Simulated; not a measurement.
All numbers below come from an electronic-structure code, DFT PBE, scalar-relativistic, plane waves, PAW. All cells share a 420 eV cutoff and Γ-centred k meshes spaced at most about 0.3 Å⁻¹ (about 0.25 or finer for metals, 2π included). Spin is collinear.

All energies are static (0 K, no zero-point motion).

Two relaxed structures of AlV3N4:

A. (parallel moments up to 0.3 μB)

```xyz
8
Lattice="4.1180 0.0000 0.0000 0.0000 4.1180 0.0000 0.0000 0.0000 4.1180" Properties=species:S:1:pos:R:3 pbc="T T T"
Al    2.0590    2.0590    2.0590
V     2.0590    0.0000    0.0000
V     0.0000    0.0000    2.0590
V     0.0000    2.0590    0.0000
N     0.0000    2.0590    2.0590
N     2.0590    2.0590    0.0000
N     0.0000    0.0000    0.0000
N     2.0590    0.0000    2.0590
```

B. (opposed, unequal moments (V +0.6, V -0.5 μB) on the magnetic atoms, averaged by element; signs in the order of the file 0 + + − 0 0 0 0)

```xyz
8
Lattice="3.1245 0.0000 0.0000 0.0000 3.1334 0.0000 0.0000 0.0000 8.9477" Properties=species:S:1:pos:R:3 pbc="T T T"
Al    1.5623    1.5667    4.4765
V     0.0000    0.0000    2.2019
V     1.5623    1.5667    8.9433
V     0.0000    0.0000    6.7392
N     0.0000    1.5667    1.1503
N     1.5623    0.0000    7.7962
N     0.0000    1.5667    5.5659
N     1.5623    0.0000    3.3912
```

Question: Which form is favoured at zero pressure, and by what margin per atom?

Answer: A is lower, by 43 meV/atom. A has Al and V ordered on rock salt sites, space group Pm-3m (No. 221), 8.7 Å³/atom and no gap on its mesh; B has Al and V ordered on zinc blende sites, space group Pmm2 (No. 25), 11.0 Å³/atom and no gap. Counting N atoms around Al and V (those within 1.25 times the shortest such distance or 1.15 times the sum of covalent radii, 1.27 where that leaves under three), A has Al 6, V 6 and B has Al 4, V 4. Their magnetic states differ too, which can make part of the margin. The denser one is the lower, and pressure would at first widen the difference. In A, around Al lie 6 N at 2.06 Å and 12 V at 2.91 Å; around V lie 6 N at 2.06 Å, 4 Al at 2.91 Å and 8 V at 2.91 Å; N on a site of symmetry 4/mmm has 2 Al at 2.06 Å and 4 V at 2.06 Å; 1 more site not described. In B, Al is surrounded by 4 N at 1.90–1.91 Å; around V on its first site lie 4 N at 1.89–1.96 Å; N on its first site has 4 V at 1.89–1.94 Å; 5 more sites not described. Both come from invented guesses. The lowest form computed isn't among them: it has Al and V ordered on rock salt sites, space group P4/mmm (No. 123), 8.7 Å³/atom and lies 83 meV/atom below the best shown.

Another magnetic order may lie lower. Cells relaxed within their symmetry can be saddle points. Some structure types and database cells were kept out of the candidates from the start, so a known form may be missing.
